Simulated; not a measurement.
Input

```yaml
crystal:
  lattice:
    - [0.0, 2.0668332624, 2.0668332624]
    - [2.0668332624, 0.0, 2.0668332624]
    - [2.0668332624, 2.0668332624, 0.0]
  atoms:
    - { symbol: Ti, position: [0.0, 0.0, 0.0] }
hamiltonian:
  xc: pbe
  pseudopotentials:
    kind: paw
    paw:
      Ti: "pseudopotentials/Ti.paw"
basis:
  ecutwfc: 420
  fft_grid_basis: typed
kpoints:
  mp_grid: { grid: [13, 13, 13], shift: [0, 0, 0] }
magnetization:
  spin_polarized: false
scf:
  occupations: { method: fermi_dirac, width: 0.1 }
relax:
  max_steps: 60
  f_tol: 0.01
  cell: {}
```

Terminal output

```
Engine: dft, x86_64-unknown-linux-gnu
Pseudopotentials: kind: paw
Pseudopotential: Ti, paw, valence charge 12, recommended cutoff 420 eV (normal) 
Functional definition: PBE
  parameter kappa = 0.804
  parameter beta = 0.06672455060314922
  exchange = pbe_x(kappa = kappa, mu = beta*pi^2/3)
  correlation = pbe_c(beta = beta)
Crystal: 1 atoms, lattice volume = 17.658 Å³
Basis set: ecut = 420 eV, 331 PW (Γ), exchange–correlation on 40×40×40 points (8 copies of the dense FFT grid, shifted against one another)
Bands: 10, of which v1, the nominal top of the filled ones, is band 6 counted from 1 (5 counted from 0)
Symmetry: 48 space group operations
Space group: Fm-3m (ITA 225), of the structure as read, at distance tolerance 2.6e-5 Å
k-points: 84 of 2197
Non-local potential: Ti, projectors of the file, l = 0: 3, l = 1: 2, l = 2: 3, l = 3: 1
PAW form: soft (Blöchl's): semilocal exchange-correlation on the pseudo side does not see the compensation charge
PAW one-centre angular grid: Ti, 590 points (default); XC on 64 Gauss nodes
Initial density: superposition of atomic densities (neutral atoms: chi_scale 0, normalization atom), corrected by the library's trained network
Initial wavefunctions: pseudopotential atomic-orbital guess
Functional: x = pbe(κ = 0.804, μ = 0.2195149727645171), c = pbe(β = 0.06672455060314922)
SCF iter   1: F=—  HF=-2499.636214 eV  |F-HF|=—  |Δ(HF+E_count)|=         —  Δρ=2.14e-3  dr2=2.32e-4  ethr=1.77e-3  ⟨swp⟩=4.4  Hψ=4409  notcnv=0
SCF iter   2: F=—  HF=-2499.636229 eV  |F-HF|=—  |Δ(HF+E_count)|=   1.51e-5  Δρ=1.06e-3  dr2=4.38e-5  ethr=1.93e-6  ⟨swp⟩=1.9  Hψ=1688  notcnv=0
SCF iter   3: F=—  HF=-2499.636333 eV  |F-HF|=—  |Δ(HF+E_count)|=   1.03e-4  Δρ=2.18e-4  dr2=4.61e-6  ethr=3.65e-7  ⟨swp⟩=2.2  Hψ=1082  notcnv=0
SCF iter   4: F=—  HF=-2499.636334 eV  |F-HF|=—  |Δ(HF+E_count)|=   1.41e-6  Δρ=4.82e-5  dr2=3.96e-7  ethr=3.85e-8  ⟨swp⟩=2.3  Hψ=1348  notcnv=0
iter 5 did not close the SCF: its close was put off for the readings that it lacked (scf_convergence_deferred on its scf_iter line)
SCF iter   5: F=-2499.636334 eV  HF=-2499.636334 eV  |F-HF|=1.23e-9  |Δ(HF+E_count)|=   1.06e-7  Δρ=6.12e-6  dr2=2.38e-9  ethr=3.30e-9  ⟨swp⟩=2.7  Hψ=1353  notcnv=0
SCF iter   6: F=-2499.636334 eV  HF=-2499.636334 eV  |F-HF|=1.50e-10  |Δ(HF+E_count)|=   1.73e-9  Δρ=1.22e-6  dr2=2.27e-10  ethr=1.98e-11  ⟨swp⟩=1.3  Hψ=2314  notcnv=0
SCF 1 converged in 6 iterations: F = -2499.636334 eV  dr2 = 2.27e-10
relax step   1: F+E_penalty+E_count = -2499.63633387 eV  Δ(F+E_penalty+E_count) = +0.000e0 eV  max|allowed force component| = 0.000e0 eV/Å  Δτ_max = 0.0000 Å  P = -1.410 GPa  Ω = 17.658 Å³  (6 SCF iters, dr2 threshold 1.00e-7 eV, accepted)
Crystal: 1 atoms, lattice volume = 17.189 Å³
Initial density: handed on by an earlier stage of this run
Initial wavefunctions: those handed on with the density
iter 1 solved again at ethr=9.94e-7 eV; its pass at ethr=3.10e-3 eV (dr2=1.19e-4 eV) is discarded
SCF iter   1: F=—  HF=-2499.636383 eV  |F-HF|=—  |Δ(HF+E_count)|=         —  Δρ=7.96e-4  dr2=1.17e-4  ethr=9.94e-7  ⟨swp⟩=1.9  Hψ=5756  notcnv=0
SCF iter   2: F=—  HF=-2499.636374 eV  |F-HF|=—  |Δ(HF+E_count)|=   9.42e-6  Δρ=4.44e-4  dr2=1.76e-5  ethr=9.73e-7  ⟨swp⟩=2.1  Hψ=1247  notcnv=0
SCF iter   3: F=—  HF=-2499.636379 eV  |F-HF|=—  |Δ(HF+E_count)|=   5.35e-6  Δρ=1.53e-4  dr2=1.48e-6  ethr=1.47e-7  ⟨swp⟩=2.9  Hψ=1431  notcnv=0
SCF iter   4: F=-2499.636383 eV  HF=-2499.636383 eV  |F-HF|=6.34e-9  |Δ(HF+E_count)|=   4.23e-6  Δρ=1.45e-5  dr2=2.88e-8  ethr=8.33e-10  ⟨swp⟩=3.0  Hψ=3196  notcnv=0
SCF 2 converged in 4 iterations: F = -2499.636383 eV  dr2 = 2.88e-8
relax step   2: F+E_penalty+E_count = -2499.63638319 eV  Δ(F+E_penalty+E_count) = -4.932e-5 eV  max|allowed force component| = 0.000e0 eV/Å  Δτ_max = 0.0000 Å  P = +1.462 GPa  Ω = 17.189 Å³  energy of the carried Pulay correction = +4.135e-5 eV  (4 SCF iters, dr2 threshold 1.00e-7 eV, accepted)
Crystal: 1 atoms, lattice volume = 17.425 Å³
iter 1 solved again at ethr=1.79e-7 eV; its pass at ethr=3.10e-3 eV (dr2=2.15e-5 eV) is discarded
SCF iter   1: F=—  HF=-2499.637408 eV  |F-HF|=—  |Δ(HF+E_count)|=         —  Δρ=4.04e-4  dr2=3.11e-5  ethr=1.79e-7  ⟨swp⟩=2.0  Hψ=5690  notcnv=0
SCF iter   2: F=—  HF=-2499.637408 eV  |F-HF|=—  |Δ(HF+E_count)|=   1.66e-7  Δρ=2.27e-4  dr2=4.77e-6  ethr=1.79e-7  ⟨swp⟩=2.4  Hψ=1388  notcnv=0
SCF iter   3: F=—  HF=-2499.637409 eV  |F-HF|=—  |Δ(HF+E_count)|=   3.96e-7  Δρ=7.81e-5  dr2=3.95e-7  ethr=3.97e-8  ⟨swp⟩=2.9  Hψ=1432  notcnv=0
SCF iter   4: F=-2499.637410 eV  HF=-2499.637410 eV  |F-HF|=7.54e-10  |Δ(HF+E_count)|=   1.04e-6  Δρ=7.50e-6  dr2=8.25e-9  ethr=8.33e-10  ⟨swp⟩=4.1  Hψ=2424  notcnv=0
SCF 3 converged in 4 iterations: F = -2499.637410 eV  dr2 = 8.25e-9
relax step   3: F+E_penalty+E_count = -2499.63740969 eV  Δ(F+E_penalty+E_count) = -1.027e-3 eV  max|allowed force component| = 0.000e0 eV/Å  Δτ_max = 0.0000 Å  P = -0.024 GPa  Ω = 17.425 Å³  energy of the carried Pulay correction = +2.043e-5 eV  (4 SCF iters, dr2 threshold 1.00e-7 eV, accepted)
Initial wavefunctions: pseudopotential atomic-orbital guess (no wavefunctions were taken with the density)
iter 1 solved again at ethr=2.92e-8 eV; its pass at ethr=3.10e-3 eV (dr2=3.51e-6 eV) is discarded
SCF iter   1: F=—  HF=-2499.637388 eV  |F-HF|=—  |Δ(HF+E_count)|=         —  Δρ=1.34e-5  dr2=1.04e-8  ethr=2.92e-8  ⟨swp⟩=2.1  Hψ=6316  notcnv=0
SCF iter   2: F=—  HF=-2499.637391 eV  |F-HF|=—  |Δ(HF+E_count)|=   2.76e-6  Δρ=6.17e-6  dr2=1.20e-9  ethr=8.67e-11  ⟨swp⟩=2.1  Hψ=1156  notcnv=0
SCF iter   3: F=—  HF=-2499.637391 eV  |F-HF|=—  |Δ(HF+E_count)|=   1.83e-9  Δρ=2.09e-6  dr2=5.77e-10  ethr=1.00e-11  ⟨swp⟩=2.0  Hψ=1339  notcnv=0
SCF iter   4: F=—  HF=-2499.637391 eV  |F-HF|=—  |Δ(HF+E_count)|=  1.33e-10  Δρ=3.45e-7  dr2=1.19e-11  ethr=4.80e-12  ⟨swp⟩=2.9  Hψ=1442  notcnv=0
SCF iter   5: F=-2499.637391 eV  HF=-2499.637391 eV  |F-HF|=9.09e-13  |Δ(HF+E_count)|=  4.09e-12  Δρ=4.74e-8  dr2=2.64e-13  ethr=1.00e-12  ⟨swp⟩=4.6  Hψ=2801  notcnv=0
SCF 4 converged in 5 iterations: F = -2499.637391 eV  dr2 = 2.64e-13
relax step   4: F+E_penalty+E_count = -2499.63739076 eV  Δ(F+E_penalty+E_count) = +1.893e-5 eV  max|allowed force component| = 0.000e0 eV/Å  Δτ_max = 0.0000 Å  P = -0.022 GPa  Ω = 17.425 Å³  stress off target by 2.21e-2 GPa  SCF on the basis re-selected at this cell (its energy is not comparable with the rows above)  (5 SCF iters)
basis re-selected at this cell: Δ(F+E_penalty+E_count) = +1.893e-5 eV, ΔP = +0.002 GPa vs the last step (what re-selecting the basis moved, of the pressure what is left beyond the Pulay correction that the steps carried, after the strain that the cell walked since its last selection, with what the two solves' SCF thresholds leave and, on support functions, any second-order correction that the steps lacked; it is no measure of the basis error at this ecutwfc). This SCF's stress stands 2.21e-2 GPa from its target on what of the cell is left free (relax.cell.stress_tol is 5.00e-2 GPa) and its largest allowed force component is 0.00e0 eV/Å (relax.f_tol is 1.00e-2 eV/Å): within both
SCF converged after 5 iterations
Free energy (F): -2499.637391 eV
Harris-Foulkes:  -2499.637391 eV  (|F-HF|=9.09e-13)
Internal energy: -2499.581498 eV  (E = F + TS)
E sigma→0 (E₀):  -2499.609444 eV
Entropy (-TS):   -0.055893 eV (-55.893 meV/atom)
Fermi energy:    13.214838 eV
--- Per-component energies (eV) ---
  E_band       = -157.715416
  E_kinetic    = 272.448945
  E_local      = -814.676410  (includes V_loc(G=0)·N_el)
  E_nonlocal   = 8.156563
  E_hartree    = 334.582340
  E_xc         = -97.417041
  E_vxc        = -121.870786  (∫ρ·V_xc dr)
  E_paw        = -1047.620166  (= ΣΔE_a)
  E_vpaw       = -170.938530  (= ΣTr[D̂ρ^β])
  E_aug_tail   = 0.000105  (compensation charges beyond the density's cutoff)
  E_ewald      = -1155.055833
  E_smearing   = -0.055893  (= −TS)
  E_closure    = -0.000000  (closes the sum)
  Σ components = -2499.637391   (vs F -2499.637391, Δ=0.00e0)
--- Forces (eV/Å), atoms counted from 1 ---
  atom   1  Ti    -0.00000000    -0.00000000    -0.00000000
  max |Σ_I F_I| component: 4.52e-32 eV/Å
--- Stress (GPa, compression-positive) ---
       -0.022127       0.000000       0.000000
        0.000000      -0.022127       0.000000
        0.000000       0.000000      -0.022127
  P = ⅓ Tr σ = -0.0221 GPa (-0.221 kbar)
--- Relaxed structure (3 steps of the walk, 3 accepted, 1 SCFs on fresh bases) ---
  F+E_penalty+E_count = -2499.63739076 eV   max|allowed force component| = 0.000e0 eV/Å   (the final SCF, on the basis selected at the relaxed cell)
  cell:  # Å, volume = 17.4246 Å³
    - [5.222756333717979e-34, 2.057678872097511, 2.057678872097511]
    - [2.057678872097511, 1.7196880611022615e-34, 2.057678872097511]
    - [2.057678872097511, 2.057678872097511, 1.3375351586350922e-34]
  atoms:
    - { symbol: Ti, position: [0.0, 0.0, 0.0] }
```

The PBE relaxation behind this took 6.2 s of wall time on one thread (processor not recorded). The program was a development build.
